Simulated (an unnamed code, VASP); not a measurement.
## Two plane-wave programs on Mn

The input INCAR:

```
SYSTEM = Mn
PREC = Accurate ; ENCUT = 600
EDIFF = 1E-7 ; ISMEAR = 0
SIGMA = 0.1 ; LREAL = .FALSE.
LASPH = .TRUE. ; NELM = 100
ALGO = Normal ; ISIF = 3
LWAVE = .FALSE. ; LCHARG = .FALSE.
GGA = PE ; IBRION = 2
NSW = 90 ; EDIFFG = -0.04
```

Contents of KPOINTS:

```
regular mesh
0
G
  6 6 6
  0 0 0
```

The input POSCAR:

```
Mn
1.0
    1.6182685492      0.9343077825      3.0008850053
   -1.6182685492      0.9343077825      3.0008850053
    0.0000000000     -1.8686155650      3.0008850053
Mn
2
Direct
    0.2275400000      0.2275400000      0.2275400000
    0.7724600000      0.7724600000      0.7724600000
```

Input for the unnamed code:

```yaml
crystal:
  lattice:
    - [1.6182685492, 0.9343077825, 3.0008850053]
    - [-1.6182685492, 0.9343077825, 3.0008850053]
    - [0.0, -1.868615565, 3.0008850053]
  atoms:
    - { symbol: Mn, position: [0.22754, 0.22754, 0.22754] }
    - { symbol: Mn, position: [0.77246, 0.77246, 0.77246] }
basis:
  ecutwfc: 420
kpoints:
  mp_grid: { grid: [6, 6, 6] }
hamiltonian:
  xc: pbe
scf:
  occupations: { method: gaussian, width: 0.1 }
  lower_state_search: "off"
output:
  forces: true
  stress: true
  eigenvalues: true
relax:
  adjacent_minimum: "off"
  f_tol: 0.04
  max_steps: 70
  cell: { stress_tol: 0.4 }
```

Alike in both runs: task relaxation of cell and atoms; functional PBE; k mesh 6 × 6 × 6; occupations gaussian, width 0.1 eV; no spin polarisation.

|  | VASP | unnamed code |
| --- | --- | --- |
| version | VASP 6.6.1 | unnamed code |
| potentials or method | VASP PAW PBE potentials, release 64 (Mn_pv) | scalar-relativistic, plane waves, PAW |
| plane-wave cutoff (eV) | 600 | 420 |
| valence electrons in the cell | 26 | 30 |

|  | VASP | unnamed code | unnamed code less VASP |
| --- | --- | --- | --- |
| gap on the k mesh at the Fermi level, each at its own relaxed structure (eV) | none | none | - |
| relaxed volume (Å³/atom) | 10.69 | 10.72 | +0.031 |
| relaxed cell length with the largest relative difference (Å) | 4.291 | 4.300 | +0.0084 |
| energy change over the relaxation (meV/atom) | -918 | -930 | -11.3 |

A gap of «none» marks a metal or a gap that the smearing closes. The two sets of potentials don't hold the same shells in valence.

Caveats: the k mesh is coarse (spacing up to 0.39 Å⁻¹), so the values aren't converged; the volume moved by over 15 %; the run has no spin polarisation. Spin polarisation is off, so any magnetic state and its effect on volume and gap are missing.
